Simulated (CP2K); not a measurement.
The system is TiP.

```
CELL_PARAMETERS angstrom
2.89142 0.00000 0.00000
0.31743 2.87394 0.00000
-1.47352 -1.31973 4.25611
ATOMIC_POSITIONS crystal
Ti 0.00000 0.00000 0.00000
P 0.00000 0.00000 0.50000
```

The cell was built by a generator and needn't be a form met in nature.

Base run:

```yaml
Program: CP2K 2026.2
Functional: PBE
Potentials_or_basis: GTH_POTENTIALS Ti GTH-BLYP-q12, P GTH-BLYP-q5; DZVP-MOLOPT-SR-GTH basis
Density_cutoff: 6123 eV
k_mesh: 10 × 10 × 6
Occupations: fermi-dirac, width 0.05 eV
Spin: no spin polarisation
```

Its results: band gap on the k mesh none (metal or under the smearing width); pressure -2.1 GPa.

The run is repeated on the same cell with these changes: potentials or basis from GTH_POTENTIALS Ti GTH-BLYP-q12, P GTH-BLYP-q5; DZVP-MOLOPT-SR-GTH basis to GTH_POTENTIALS Ti GTH-PADE-q12, P GTH-PADE-q5; DZVP-MOLOPT-SR-GTH basis; potentials from Ti GTH-BLYP-q12 of GTH_POTENTIALS, P GTH-BLYP-q5 of GTH_POTENTIALS to Ti GTH-PADE-q12 of GTH_POTENTIALS, P GTH-PADE-q5 of GTH_POTENTIALS. What comes out?

Band gap on the k mesh none (metal or under the smearing width); pressure -3.7 GPa.

Caveats: the potentials were made for another functional, which shifts forces and pressure; the basis of atomic orbitals isn't converged, which shifts pressures, moduli and gaps.

Of two timed runs behind this (PBE single point; inputs of 2 atoms), the shorter took 41 s of wall time and the longer 42 s, on one thread of Arm Neoverse V2. Launch command: `OMP_NUM_THREADS=1 cp2k.psmp -i tip_scf.inp -o tip_scf.out`. The hosts were shared, so the times are rough.
